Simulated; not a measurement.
A plane-wave DFT run (scalar-relativistic PAW potentials unless the input names others): input and command.

```yaml
crystal:
  lattice:
    - [4.3491507089, 0.0, 0.0]
    - [-2.1745753544, 3.7664749988, 0.0]
    - [0.0, 0.0, 28.0]
  atoms:
    - { symbol: Ga, position: [0.3333333333, 0.6666666667, 0.512577014] }
    - { symbol: Sb, position: [0.6666666667, 0.3333333333, 0.487422986] }
  periodic: [true, true, false]
basis:
  ecutwfc: 420
  ecutrho_ratio: 1
kpoints:
  mp_grid: { grid: [12, 12, 1] }
hamiltonian:
  xc: pbe
  dispersion: d3bj
scf:
  occupations: { method: gaussian, width: 0.01 }
  max_iter: 50
output:
  forces: true
  eigenvalues: true
  stress: true
```

```bash
dft run input.yaml --threads 1 --pin off --max-ram 2560MiB --backend cpu --events-out ev --progress --plain --runs-dir out
```

Abridged log:
```
Basis set: ecut = 420 eV, 9051 PW (Γ), exchange–correlation on 48×48×288 points (8 copies of the dense FFT grid, shifted against one another)
Bands: 18, of which v1, the nominal top of the filled ones, is band 14 counted from 1 (13 counted from 0)
Symmetry: 6 space group operations
k-points: 19 of 144 (time reversal used)
SCF iter   1: F=—  HF=-10269.478673 eV  |F-HF|=—  |Δ(HF+E_count)|=         —  Δρ=1.83e-3  dr2=2.25e-2  ethr=1.77e-3  ⟨swp⟩=9.1  Hψ=2162  notcnv=0
SCF iter   2: F=—  HF=-10269.478060 eV  |F-HF|=—  |Δ(HF+E_count)|=   6.13e-4  Δρ=9.07e-4  dr2=1.73e-2  ethr=8.02e-5  ⟨swp⟩=3.9  Hψ=867  notcnv=0
SCF iter   3: F=—  HF=-10269.476314 eV  |F-HF|=—  |Δ(HF+E_count)|=   1.75e-3  Δρ=5.47e-4  dr2=1.53e-3  ethr=6.18e-5  ⟨swp⟩=3.3  Hψ=524  notcnv=0
SCF iter   4: F=—  HF=-10269.476982 eV  |F-HF|=—  |Δ(HF+E_count)|=   6.68e-4  Δρ=2.36e-4  dr2=1.42e-4  ethr=5.46e-6  ⟨swp⟩=4.1  Hψ=770  notcnv=0
SCF iter   5: F=—  HF=-10269.477088 eV  |F-HF|=—  |Δ(HF+E_count)|=   1.05e-4  Δρ=6.63e-5  dr2=1.53e-5  ethr=5.09e-7  ⟨swp⟩=2.2  Hψ=627  notcnv=0
SCF iter   6: F=—  HF=-10269.477139 eV  |F-HF|=—  |Δ(HF+E_count)|=   5.17e-5  Δρ=2.07e-5  dr2=3.15e-6  ethr=5.47e-8  ⟨swp⟩=2.9  Hψ=722  notcnv=0
SCF iter   7: F=—  HF=-10269.477142 eV  |F-HF|=—  |Δ(HF+E_count)|=   2.90e-6  Δρ=8.75e-6  dr2=2.63e-7  ethr=1.13e-8  ⟨swp⟩=3.0  Hψ=662  notcnv=0
SCF iter   8: F=-10269.477144 eV  HF=-10269.477144 eV  |F-HF|=3.24e-8  |Δ(HF+E_count)|=   1.54e-6  Δρ=1.98e-6  dr2=2.62e-8  ethr=3.57e-10  ⟨swp⟩=9.3  Hψ=1819  notcnv=0
SCF 1 converged in 8 iterations: F = -10269.477144 eV  dr2 = 2.62e-8
SCF converged after 8 iterations
Free energy (F): -10269.477144 eV
Harris-Foulkes:  -10269.477144 eV  (|F-HF|=3.24e-8)
Internal energy: -10269.477144 eV  (E = F + TS)
E sigma→0 (E₀):  -10269.477144 eV
Fermi energy:    -4.422624 eV
  E_disp       = -0.282270  (pairwise vdW)
--- Forces (eV/Å), atoms counted from 1 ---
  atom   1  Ga     0.00000000     0.00000000    -0.07268878
  atom   2  Sb     0.00000000     0.00000000     0.07255262
--- 2D stress c σ (N/m, compression-positive) ---
        6.190387       0.000000       0.000000
        0.000000       6.190387       0.000000
        0.000000       0.000000       0.000000
  P = ½ c Tr σ = 6.1904 N/m
  ° read free of the cell's end (the report's vacuum.weakly_bound_levels)
```

What is wrong with this input?

The fault is a density cutoff too low for products of the waves, which reach up to 4 times the waves' cutoff (basis.ecutrho_ratio: not typed → 1, the first being the value of the sound run). Setting it back cures it. The log, from which this was withheld above, says: «Warning: basis.ecutrho_ratio = 1 (ecutrho = 420 eV) is below the records' recommended 1680 eV» «settings of this run that can trade accuracy for cost: basis.ecutrho_ratio < 4. Do not mix this run's numbers with those of runs without the same settings; the input reference describes each key» The run converged all the same, with an energy at zero smearing 1.1 eV/atom below the reference's, largest force 0.073 eV/Å, gap on the mesh 0.97 eV, so convergence alone doesn't show that an input is right. A reference run from the same start on usual settings converged with largest force 0.000 eV/Å, gap on the mesh 0.94 eV.

It took 7.2 s on 1 thread of Intel(R) Xeon(R) 6975P-C (Granite Rapids), on a shared host, peak memory 0.49 GiB.